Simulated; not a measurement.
The calculation used DFT PBE, scalar-relativistic, plane waves, PAW. Settings: cutoff 420 eV, Γ-centred meshes spaced at most about 0.3 Å⁻¹, and about 0.25 Å⁻¹ or finer for metals (2π included), Gaussian smearing. No spin polarisation.

These are static total energies at zero pressure.

Compare these two cells of PtWS₃, each relaxed at this level.

A.

```xyz
5
Lattice="3.9068 0.0000 0.0000 0.0000 3.9068 0.0000 0.0000 0.0000 6.3838" Properties=species:S:1:pos:R:3 pbc="T T T"
Pt    1.9534    1.9534    4.2198
W     0.0000    0.0000    1.4177
S     0.0000    1.9534    2.7719
S     1.9534    0.0000    2.7719
S     1.9534    1.9534    0.1347
```

B.

```xyz
5
Lattice="3.8308 0.0000 0.0000 -1.9154 3.3176 0.0000 0.0000 0.0000 8.3409" Properties=species:S:1:pos:R:3 pbc="T T T"
Pt    0.0000    0.0000    4.1704
W     1.9154    1.1059    0.0000
S     0.0000    2.2117    5.3565
S     0.0000    2.2117    2.9844
S     0.0000    2.2117    0.0000
```

Question: Which is lower in energy, and by how much?

Answer: A is lower, by 0.32 eV/atom. A has space group P4mm (No. 99), 19.5 Å³/atom and no gap on its mesh; B has space group P-6m2 (No. 187), 21.2 Å³/atom and no gap. Counting S atoms around Pt and W (those within 1.25 times the shortest such distance or 1.15 times the sum of covalent radii, 1.27 where that leaves under three; a plus sign parts nearer from farther groups), A has Pt 5, W 4+4 and B has Pt 6, W 3. B holds S–S pairs (shortest 2.37 Å); in A the shortest S–S distance is 2.76 Å. Even the lower one lies +0.36 eV/atom against the reference forms of the elements (uncorrected), so neither is stable at this level. Both come from invented guesses.

Weakly bound directions are ill-defined at this level, which has no dispersion term (P-6m2), and this can change margins and order among such cells. These runs have no spin–orbit coupling, which can matter for Pt and W. Cells relaxed within their symmetry can be saddle points.
